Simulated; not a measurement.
# YSb: levels along high-symmetry lines

```
CELL_PARAMETERS angstrom
0.00000 3.47550 3.47550
3.47550 0.00000 3.47550
3.47550 3.47550 0.00000
ATOMIC_POSITIONS crystal
Y 0.00000 0.00000 0.00000
Sb 0.25000 0.25000 0.25000
```

Atoms are numbered in the order listed.

The cell was built from the zincblende type and relaxed in the same program, and has space group F-43m; it needn't be a known or the stable phase.

The calculation used DFT, PBE, all-electron LAPW, Dirac equation with spin-orbit coupling.

The runs use a Γ-centred 10×10×10 k mesh, Fermi–Dirac smearing of 0.03 eV, basis error target 0.5 meV/atom, no spin polarisation.

Points in fractions of the reciprocal vectors of this cell: Γ (0, 0, 0), X (-0.5, -0.5, 0), U (-0.375, -0.375, 0.25), K (-0.375, 0, 0.375), L (0, 0, 0.5), W (-0.5, -0.25, 0.25). The path joins them by straight lines in the order Γ–X–U–K–Γ–L–W–X; legs that retrace an earlier one aren't tabulated. Energies are in eV from the top of the valence band.

Q: List the levels at U between -20 and 3 eV.

A: -7.33, -7.31, -1.66, -1.62, -0.82 (×2), -0.19 (×2), 1.50, 1.51, 2.70, 2.75, 2.78, 2.80.

Q: List the levels at X between -20 and 3 eV.

A: -7.30 (×2), -1.98 (×2), -0.27 (×2), 0.00 (×2), 1.33 (×2), 2.51 (×2).

Q: List the levels at W between -20 and 3 eV.

A: -7.32, -7.29, -1.43, -1.34, -1.14, -1.09, -0.23, -0.16, 1.41 (×2), 2.49, 2.58.

Q: What is the band gap?

A: 1.33 eV, direct at X (-0.5, -0.5, 0).

Kohn–Sham gaps of semilocal functionals usually fall short of measured ones.

Run time: the run behind this (2 atoms in its input) took 85 s of wall time on one thread (processor not recorded). The program was a development build.
